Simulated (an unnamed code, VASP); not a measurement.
## Si (silicene): VASP beside the unnamed code

Wanted: the spread between two codes on one cell, functional and k mesh.

Program: the unnamed code. Level of theory: plane waves, with VASP 6.6.1 beside it; band structure at PBE with D3(BJ) and single point at PBE with D3(BJ). Results are calculated unless marked as measured.

## (1) The starting structure

The cell holds 2 atoms: 2 Si. Cell: a = 3.847 Å, b = 3.847 Å, c = 22.000 Å, α = 90.0°, β = 90.0°, γ = 120.0°. Vacuum lies along c.

Structure file:

```cif
data_structure
_symmetry_space_group_name_H-M 'P 1'
_symmetry_Int_Tables_number 1
_cell_length_a 3.8472
_cell_length_b 3.8472
_cell_length_c 22.0000
_cell_angle_alpha 90.000
_cell_angle_beta 90.000
_cell_angle_gamma 120.000
_cell_volume 281.99
loop_
_atom_site_label
_atom_site_type_symbol
_atom_site_fract_x
_atom_site_fract_y
_atom_site_fract_z
_atom_site_occupancy
Si1 Si 0.33333 0.66667 0.48927 1
Si2 Si 0.66667 0.33333 0.51073 1
```

## (2) VASP: band structure, PBE with D3(BJ)

Levels along a path test the potential and the projectors away from the mesh points.

Lines of VASP's logs that name or quote its potential files are left out.

File INCAR:

```
SYSTEM = Si
PREC = Normal
ENCUT = 350
EDIFF = 1E-06
NELM = 120
ISMEAR = 0
SIGMA = 0.03
LREAL = .FALSE.
ALGO = Fast
GGA = PE
IVDW = 12
NBANDS = 10
LORBIT = 11
LWAVE = .FALSE.
LCHARG = .TRUE.
IDIPOL = 3
LDIPOL = .TRUE.
DIPOL = 0.5 0.5 0.5
LVHAR = .TRUE.
LVACPOTAV = .TRUE.
NEDOS = 1500
LELF = .TRUE.
```

File POSCAR:

```
Si
1.0
    3.8471527448      0.0000000000      0.0000000000
   -1.9235763724      3.3317320092      0.0000000000
    0.0000000000      0.0000000000     22.0000000000
Si
2
Direct
    0.3333333333      0.6666666667      0.4892674048
    0.6666666667      0.3333333333      0.5107325952
```

File KPOINTS:

```
Automatic mesh
0
Gamma
9 9 1
0 0 0
```

File KPOINTS_OPT:

```
Line mode
14
Line-mode
Reciprocal
  0.00000000   0.00000000   0.00000000 GAMMA
  0.50000000   0.00000000   0.00000000 M

  0.50000000   0.00000000   0.00000000 M
  0.33333333   0.33333333   0.00000000 K

  0.33333333   0.33333333   0.00000000 K
  0.00000000   0.00000000   0.00000000 GAMMA
```

The projector-augmented-wave data sets are Si (PBE family, release 64).

Run with:

```bash
> mpirun -np 4 vasp_std
```

Numbers of over 12 decimals in the logs are rounded to 6 here.

Output:

```text
[banner, memory and clock lines left out]
running    4 mpi-ranks, on    1 nodes
 distrk:  each k-point on    4 cores,    1 groups
 distr:  one band on    1 cores,    4 groups

 POSCAR found type information on POSCAR Si
 POSCAR found :  1 types and       2 ions
 LDA part: xc-table for (Slater+PW92), standard interpolation
|                                                                             |
|           W    W    AA    RRRRR   N    N  II  N    N   GGGG   !!!           |
|           W    W   A  A   R    R  NN   N  II  NN   N  G    G  !!!           |
|           W    W  A    A  R    R  N N  N  II  N N  N  G       !!!           |
|           W WW W  AAAAAA  RRRRR   N  N N  II  N  N N  G  GGG   !            |
|           WW  WW  A    A  R   R   N   NN  II  N   NN  G    G                |
|           W    W  A    A  R    R  N    N  II  N    N   GGGG   !!!           |
|                                                                             |
|     The number of bands has been changed from the values supplied in        |
|     The orbitals not found in the WAVECAR file will be initialized with     |
|     random numbers, which is usually adequate. For correlated               |
|     calculations, however, you should redo the groundstate calculation.     |
|     I found NBANDS = 10. Now, NBANDS = 12.                                  |
|                                                                             |

 POSCAR, INCAR and KPOINTS ok, starting setup
 FFT: planning ... GRIDC
 FFT: planning ... GRID_SOFT
 FFT: planning ... GRID
 WAVECAR not read
 entering main loop
       N       E                     dE             d eps       ncg     rms          rms(c)
DAV:   1     0.301219173091E+02    0.30122E+02   -0.18411E+03   288   0.302E+02
DAV:   2    -0.745655120967E+01   -0.37578E+02   -0.35467E+02   440   0.716E+01
DAV:   3    -0.983562048722E+01   -0.23791E+01   -0.23685E+01   380   0.192E+01
DAV:   4    -0.988486879918E+01   -0.49248E-01   -0.49236E-01   380   0.376E+00
DAV:   5    -0.988640848708E+01   -0.15397E-02   -0.15396E-02   456   0.605E-01    0.474E+00
RMM:   6    -0.967234013768E+01    0.21407E+00   -0.94486E-02   340   0.118E+00    0.284E+00
RMM:   7    -0.955999817435E+01    0.11234E+00   -0.28014E-01   394   0.211E+00    0.257E-01
RMM:   8    -0.955781219150E+01    0.21860E-02   -0.15872E-02   384   0.752E-01    0.103E-01
RMM:   9    -0.955771171254E+01    0.10048E-03   -0.51428E-03   420   0.414E-01    0.987E-02
RMM:  10    -0.955783996005E+01   -0.12825E-03   -0.13273E-03   433   0.212E-01    0.136E-01
RMM:  11    -0.955770767045E+01    0.13229E-03   -0.11474E-03   397   0.123E-01    0.366E-02
RMM:  12    -0.955798309543E+01   -0.27542E-03   -0.17850E-04   398   0.653E-02    0.259E-02
RMM:  13    -0.955881162698E+01   -0.82853E-03   -0.20383E-04   427   0.517E-02    0.109E-02
RMM:  14    -0.955893545121E+01   -0.12382E-03   -0.26624E-05   434   0.258E-02    0.754E-03
RMM:  15    -0.955936971442E+01   -0.43426E-03   -0.37303E-05   429   0.212E-02    0.330E-03
RMM:  16    -0.955938002161E+01   -0.10307E-04   -0.29949E-06   387   0.890E-03    0.224E-03
RMM:  17    -0.955944985306E+01   -0.69831E-04   -0.51250E-06   384   0.723E-03    0.159E-03
RMM:  18    -0.955945736254E+01   -0.75095E-05   -0.74927E-07   372   0.350E-03    0.710E-04
RMM:  19    -0.955946200912E+01   -0.46466E-05   -0.22566E-07   341   0.213E-03    0.435E-04
RMM:  20    -0.955946249131E+01   -0.48218E-06   -0.41135E-08   316   0.135E-03
|                                                                             |
|           W    W    AA    RRRRR   N    N  II  N    N   GGGG   !!!           |
|           W    W   A  A   R    R  NN   N  II  NN   N  G    G  !!!           |
|           W    W  A    A  R    R  N N  N  II  N N  N  G       !!!           |
|           W WW W  AAAAAA  RRRRR   N  N N  II  N  N N  G  GGG   !            |
|           WW  WW  A    A  R   R   N   NN  II  N   NN  G    G                |
|           W    W  A    A  R    R  N    N  II  N    N   GGGG   !!!           |
|                                                                             |
|     Did not find any points to average over, which means that no vacuum     |
|     field-free region was found. Please increase the size of  your cell     |
|     in the dimension of the dipole correction to obtain accurate            |
|     workfunction values.                                                    |
|                                                                             |

   1 F= -.99409398E+01 E0= -.99405219E+01  d E =-.835836E-03
 Start KPOINTS_OPT (optional k-point list driver)
k-point batch [1-12\42]
       N       E                     dE             ncg
DAV:   1    -0.352217475177E+03   -0.12573E+04      288
DAV:   2    -0.711434639195E+03   -0.35922E+03      452
DAV:   3    -0.740684523305E+03   -0.29250E+02      372
DAV:   4    -0.741187190695E+03   -0.50267E+00      388
DAV:   5    -0.741203723941E+03   -0.16533E-01      444
DAV:   6    -0.741203889345E+03   -0.16540E-03      392
DAV:   7    -0.741203899109E+03   -0.97646E-05      480
DAV:   8    -0.741203899467E+03   -0.35778E-06      320
[...]
k-point batch [37-42\42]
       N       E                     dE             ncg
DAV:   1     0.770530827873E+03   -0.32862E+03      144
DAV:   2     0.618017906957E+03   -0.15251E+03      192
DAV:   3     0.600860312860E+03   -0.17158E+02      180
DAV:   4     0.600386000315E+03   -0.47431E+00      212
DAV:   5     0.600375919456E+03   -0.10081E-01      204
DAV:   6     0.600375786436E+03   -0.13302E-03      176
DAV:   7     0.600375770143E+03   -0.16293E-04      236
DAV:   8     0.600375769927E+03   -0.21614E-06      140
```

From OUTCAR (step 2):

```text
ion  position               nearest neighbor table
   1  0.333  0.667  0.489-   2 2.27   2 2.27   2 2.27
   2  0.667  0.333  0.511-   1 2.27   1 2.27   1 2.27

  LATTYP: Found a hexagonal cell.
 ALAT       =     3.8471527448
 C/A-ratio  =     5.7185148237

 Subroutine GETGRP returns: Found 12 space group operations
 (whereof 12 operations were pure point group operations)

The static configuration has the point symmetry D_3d.

 Found     12 irreducible k-points:

   k-points           NKPTS =     12   k-points in BZ     NKDIM =     12   number of bands    NBANDS=     12

   dimension x,y,z NGX =    18 NGY =   18 NGZ =  108
   dimension x,y,z NGXF=    36 NGYF=   36 NGZF=  216

   ENCUT  =  350.0 eV  25.72 Ry    5.07 a.u.   5.87  5.87 33.56*2*pi/ulx,y,z

   NELECT =       8.0000    total number of electrons

 k-points in reciprocal lattice and weights: Automatic mesh
   0.00000000  0.00000000  0.00000000       0.012
   0.11111111 -0.00000000  0.00000000       0.074
   0.22222222  0.00000000  0.00000000       0.074
   0.33333333  0.00000000  0.00000000       0.074
   0.44444444  0.00000000  0.00000000       0.074
   0.11111111  0.11111111  0.00000000       0.074
   0.22222222  0.11111111  0.00000000       0.148
   0.33333333  0.11111111  0.00000000       0.148
   0.44444444  0.11111111  0.00000000       0.074
   0.22222222  0.22222222  0.00000000       0.074
   0.33333333  0.22222222  0.00000000       0.148
   0.33333333  0.33333333  0.00000000       0.025

 dipolmoment           0.000000      0.000000      0.000000 electrons x Angstroem

 average (electrostatic) potential at core
       1 -92.4985       2 -92.4985

 E-fermi :  -3.0784

 k-point     1 :       0.0000    0.0000    0.0000
  band No.  band energies     occupation
      1     -14.1837      2.00000
      2      -6.2825      2.00000
      3      -4.2669      2.00000
      4      -4.2669      2.00000
      5      -1.0206      0.00000
      6      -0.5532      0.00000
      7      -0.0333      0.00000
      8      -0.0333      0.00000
      9       1.2641      0.00000
    ...

 k-point     2 :       0.1111   -0.0000    0.0000
  band No.  band energies     occupation
      1     -14.0382      2.00000
      2      -6.1942      2.00000
      3      -5.2223      2.00000
      4      -4.5137      2.00000
      5      -0.6521      0.00000
      6      -0.4548      0.00000
      7       0.3486      0.00000
      8       0.4924      0.00000
      9       1.4272      0.00000
    ...

 k-point     3 :       0.2222    0.0000    0.0000
  band No.  band energies     occupation
      1     -13.6077      2.00000
      2      -7.0937      2.00000
      3      -5.6214      2.00000
      4      -4.9970      2.00000
      5      -1.1832      0.00000
      6      -0.3580      0.00000
      7       1.4073      0.00000
      8       1.7869      0.00000
      9       1.9206      0.00000
    ...

 Edisp (eV)   -0.38148

  Total      -0.00608    -0.00608    -0.01592     0.00000     0.00000     0.00000
  in kB      -0.03453    -0.03453    -0.09046     0.00000     0.00000     0.00000
  external pressure =       -0.05 kB  Pullay stress =        0.00 kB

  energy-cutoff  :      350.00
  volume of cell :      281.99
      direct lattice vectors                 reciprocal lattice vectors
     3.847152745  0.000000000  0.000000000     0.259932492  0.150072094  0.000000000
    -1.923576372  3.331732009  0.000000000     0.000000000  0.300144188  0.000000000
     0.000000000  0.000000000 22.000000000     0.000000000  0.000000000  0.045454545

 POSITION                                       TOTAL-FORCE (eV/Angst)
 -----------------------------------------------------------------------------------
     -0.00000      2.22115     10.76388         0.000000     -0.000000      0.003165
      1.92358      1.11058     11.23612        -0.000000      0.000000     -0.003165
 -----------------------------------------------------------------------------------
    total drift:                               -0.000000     -0.000000      0.000000

  FREE ENERGIE OF THE ION-ELECTRON SYSTEM (eV)
  ---------------------------------------------------
  free  energy   TOTEN  =        -9.9409398369 eV

  energy  without entropy=       -9.9401040005  energy(sigma->0) =       -9.94052192

 vacuum level on the upper side and lower side of the slab         1.514         1.514

 total charge
# of ion       s       p       d       tot
------------------------------------------
    1        0.779   0.907   0.000   1.686
    2        0.779   0.907   0.000   1.686
--------------------------------------------------
tot          1.557   1.814   0.000   3.372

[... 3 further parts left out ...]
```

Dispersion corrections of this kind ignore metallic screening and tend to overbind metals.

## (3) the unnamed code: band structure, PBE with D3(BJ)

The unnamed code runs on its default PAW (the set named soft_2) files.

The same cell, functional, mesh and smearing now go to the unnamed code, which takes its cutoff from its data sets.

File input.yaml:

```yaml
crystal:
  lattice:
    - [3.8471527448, 0.0, 0.0]
    - [-1.9235763724, 3.3317320092, 0.0]
    - [0.0, 0.0, 22.0]
  atoms:
    - { symbol: Si, position: [0.3333333333, 0.6666666667, 0.4892674048] }
    - { symbol: Si, position: [0.6666666667, 0.3333333333, 0.5107325952] }
hamiltonian:
  xc: pbe
  pseudopotentials: { kind: paw }
  dispersion: d3bj
kpoints:
  mp_grid: { grid: [9, 9, 1] }
  band_path:
    path:
      - [0.0, 0.0, 0.0]
      - [0.03846, 0.0, 0.0]
      - [0.07692, 0.0, 0.0]
      - [0.15385, 0.0, 0.0]
      - [0.19231, 0.0, 0.0]
      - [0.26923, 0.0, 0.0]
      - [0.30769, 0.0, 0.0]
      - [0.34615, 0.0, 0.0]
      - [0.42308, 0.0, 0.0]
      - [0.46154, 0.0, 0.0]
      - [0.5, 0.0, 0.0]
      - [0.48718, 0.02564, 0.0]
      - [0.47436, 0.05128, 0.0]
      - [0.44872, 0.10256, 0.0]
      - [0.4359, 0.12821, 0.0]
      - [0.41026, 0.17949, 0.0]
      - [0.39744, 0.20513, 0.0]
      - [0.37179, 0.25641, 0.0]
      - [0.35897, 0.28205, 0.0]
      - [0.34615, 0.30769, 0.0]
      - [0.33333, 0.33333, 0.0]
      - [0.30769, 0.30769, 0.0]
      - [0.25641, 0.25641, 0.0]
      - [0.23077, 0.23077, 0.0]
      - [0.20513, 0.20513, 0.0]
      - [0.15385, 0.15385, 0.0]
      - [0.12821, 0.12821, 0.0]
      - [0.07692, 0.07692, 0.0]
      - [0.05128, 0.05128, 0.0]
      - [0.0, 0.0, 0.0]
    npoints: 1
scf:
  occupations: { method: gaussian, width: 0.03 }
  n_extra_bands: 7
efield:
  axis: 3
  dipole_correction: true
  ramp_width: 0.04
output:
  forces: true
  eigenvalues: true
```

Run with:

```bash
> dft run input.yaml --threads 2 --pin off --max-ram 4608MiB --backend cpu --events-out ev --progress --plain --runs-dir out
```

Output:

```text
scf.n_extra_bands = 7 over 4 filled bands (N_el = 8.0): the run solves 11 bands
Engine: dft, aarch64-unknown-linux-gnu
Pseudopotentials: kind: paw
Pseudopotential: Si, paw, valence charge 4, recommended cutoff 420 eV (normal), Si.paw
Functional definition: PBE
  parameter kappa = 0.804
  parameter beta = 0.066725
  exchange = pbe_x(kappa = kappa, mu = beta*pi^2/3)
  correlation = pbe_c(beta = beta)
Crystal: 2 atoms, lattice volume = 281.989 Å³
Basis set: ecut = 420 eV, 5485 PW (Γ), exchange–correlation on 54×54×300 points (8 copies of the dense FFT grid, shifted against one another)
Bands: 11, of which v1, the nominal top of the filled ones, is band 4 counted from 1 (3 counted from 0)
Symmetry: 6 space group operations
k-points: 12 of 81 (time reversal used)
Non-local potential: Si, projectors of the file, l = 0: 2, l = 1: 2, l = 2: 2
PAW form: soft (Blöchl's): semilocal exchange-correlation on the pseudo side does not see the compensation charge
PAW one-centre angular grid: Si, 110 points (default); XC on 64 Gauss nodes
Initial density: superposition of atomic densities (neutral atoms: chi_scale 0, normalization atom), corrected by the library's trained network
Initial wavefunctions: pseudopotential atomic-orbital guess
Functional: x = pbe(κ = 0.804, μ = 0.219515), c = pbe(β = 0.066725)
SCF iter   1: F=—  HF=-1270.709028 eV  |F-HF|=—  |Δ(HF+E_count)|=         —  Δρ=6.23e-4  dr2=1.64e-3  ethr=1.77e-3  p=0.000 e·Å  D=9.52e-15 V/Å  ΔV_dip=-0.00 eV  dr2_dipole=2.28e-9  V_vac-E_F(+/−)=4.67/4.67 eV  ⟨swp⟩=8.4  Hψ=1248  notcnv=0
efield: sawtooth ramp at fractional position 0.9800 (placed from the atoms, in the widest stretch of the axis that holds none; the zero of the levels goes with the place), width 0.0400; the density the first Hamiltonian is built on has a dipole p = 0.000 e·Å; the dipole correction subtracts the counter field D = 9.52e-15 V/Å, which shifts the + side's vacuum level by -0.00 eV against the − side's; the planar-averaged density in the ramp window peaks in size at 3.7e-7 e/Å³
preconditioner: auto → LDOS  [metal: Δε(μ)=0.000 eV  Ē_g=9.590 eV  σ=0.030 eV  W_gap=0.00  n_scr=10 (ndim 8)  ℏωp=6.3 eV  f_vac=0.759  D(μ)=1.86/eV (n_scr^D=6)  β→1.0]
SCF iter   2: F=—  HF=-1270.713855 eV  |F-HF|=—  |Δ(HF+E_count)|=   4.83e-3  Δρ=1.31e-4  dr2=3.31e-5  ethr=2.05e-5  p=0.000 e·Å  D=7.16e-6 V/Å  ΔV_dip=-0.00 eV  dr2_dipole=5.47e-9  V_vac-E_F(+/−)=4.60/4.60 eV  ⟨swp⟩=3.7  Hψ=363  notcnv=0  defer=27
SCF iter   3: F=—  HF=-1270.713952 eV  |F-HF|=—  |Δ(HF+E_count)|=   9.69e-5  Δρ=2.74e-5  dr2=2.16e-6  ethr=4.14e-7  p=-0.000 e·Å  D=-1.64e-6 V/Å  ΔV_dip=0.00 eV  dr2_dipole=1.51e-9  V_vac-E_F(+/−)=4.59/4.59 eV  ⟨swp⟩=2.2  Hψ=188  notcnv=0  defer=27
SCF iter   4: F=—  HF=-1270.713957 eV  |F-HF|=—  |Δ(HF+E_count)|=   5.26e-6  Δρ=5.78e-6  dr2=3.05e-7  ethr=2.70e-8  p=0.000 e·Å  D=2.02e-6 V/Å  ΔV_dip=-0.00 eV  dr2_dipole=4.09e-10  V_vac-E_F(+/−)=4.59/4.59 eV  ⟨swp⟩=2.9  Hψ=176  notcnv=0  defer=27
iter 5 did not close the SCF: its close was put off for the readings that it lacked (scf_convergence_deferred on its scf_iter line)
SCF iter   5: F=-1270.713957 eV  HF=-1270.713957 eV  |F-HF|=4.01e-8  |Δ(HF+E_count)|=   4.31e-8  Δρ=2.49e-6  dr2=2.55e-8  ethr=3.81e-9  p=-0.000 e·Å  D=-5.81e-7 V/Å  ΔV_dip=0.00 eV  dr2_dipole=7.08e-11  V_vac-E_F(+/−)=4.59/4.59 eV  ⟨swp⟩=2.5  Hψ=159  notcnv=0  defer=27
SCF iter   6: F=-1270.713957 eV  HF=-1270.713957 eV  |F-HF|=5.68e-9  |Δ(HF+E_count)|=   3.68e-8  Δρ=4.70e-7  dr2=1.50e-9  ethr=3.19e-10  p=0.000 e·Å  D=3.63e-7 V/Å  ΔV_dip=-0.00 eV  dr2_dipole=1.30e-11  V_vac-E_F(+/−)=4.59/4.59 eV  ⟨swp⟩=10.4  Hψ=773  notcnv=0
SCF 1 converged in 6 iterations: F = -1270.713957 eV  dr2 = 1.50e-9
  greatest PAW one-centre occupation: 0.652 electrons in one spin orbital (limit 2), on the Si atom at site 0 (counted from 0), in its partial waves of l = 0
NSCF: frozen V_eff on 30 k-points
efield: sawtooth ramp at fractional position 0.9800 (kept from the solve that this one continues, or follows in the run), width 0.0400; the density the first Hamiltonian is built on has a dipole p = 0.000 e·Å; the dipole correction subtracts the counter field D = 3.63e-7 V/Å, which shifts the + side's vacuum level by -0.00 eV against the − side's; the planar-averaged density in the ramp window peaks in size at 1.7e-8 e/Å³
SCF converged after 6 iterations
Free energy (F): -1270.713957 eV
Harris-Foulkes:  -1270.713957 eV  (|F-HF|=5.68e-9)
Internal energy: -1270.713121 eV  (E = F + TS)
E sigma→0 (E₀):  -1270.713539 eV
Entropy (-TS):   -0.000836 eV (-0.418 meV/atom)
Fermi energy:    -3.018784 eV
Dipole field:    D = -0.000004 V/Å  (p = -0.000006 e·Å, saw-weighted, corrected)
Work function:   Φ+ = 4.5898 eV   Φ− = 4.5897 eV
Levels:          The Fermi level and band energies are counted from a zero that moves with the ramp; work functions are not
--- Per-component energies (eV) ---
  E_band       = -63.604244
  E_kinetic    = 77.974815
  E_local      = -1384.196773  (includes V_loc(G=0)·N_el)
  E_nonlocal   = 52.461288
  E_hartree    = 642.950863
  E_xc         = -108.634171
  E_vxc        = -91.009129  (∫ρ·V_xc dr)
  E_paw        = -1025.358366  (= ΣΔE_a)
  E_vpaw       = -4.735289  (= ΣTr[D̂ρ^β])
  E_aug_tail   = 0.000013  (compensation charges beyond the density's cutoff)
  E_efield     = 0.000000  (sawtooth field / dipole correction)
  E_vefield    = 0.000000  (∫n·V_field dr)
  E_ewald      = 474.470714
  E_disp       = -0.381504  (pairwise vdW)
  E_smearing   = -0.000836  (= −TS)
  E_closure    = 0.000000  (closes the sum)
  Σ components = -1270.713957   (vs F -1270.713957, Δ=0.00e0)
--- Forces (eV/Å), atoms counted from 1 ---
  atom   1  Si    -0.00000000     0.00000000    -0.00246396
  atom   2  Si     0.00000000    -0.00000000     0.00247770
  max |Σ_I F_I| component: 1.37e-5 eV/Å
--- Band table (eV; the first three rows and the last of 12) ---
  k-point 0: bands = [-14.1334, -6.2219, -4.2139, -4.2139, -0.9753, -0.4960, 0.0164, 0.0164, ... 3 higher]
  k-point 1: bands = [-13.9879, -6.1332, -5.1712, -4.4609, -0.6036, -0.3977, 0.3972, 0.5420, ... 3 higher]
  k-point 2: bands = [-13.5573, -7.0403, -5.5634, -4.9445, -1.1325, -0.2998, 1.4611, 1.8362, ... 3 higher]
  k-point 11: bands = [-10.8388, -10.8388, -7.4917, -3.0188, -3.0188, 0.9710, 2.7036, 3.1939, ... 3 higher]
```

Elapsed: 4.2 s, on 2 threads of Arm Neoverse V2, shared host; peak memory 0.42 GiB.

(Continued in part 2 of 2.)

[Lines on the potential files, build, host, timing and source positions are cut from VASP's logs without a mark.]

[Logs are printed without paths, hosts, clocks, repeated set-up lines and the standing remarks that a program may print on its own settings, such as how far it seeks lower states.]

[Hosts, paths, dates, database ids (printed as entryN), source tags and the programs' standing remarks are cut or masked in the printed files.]
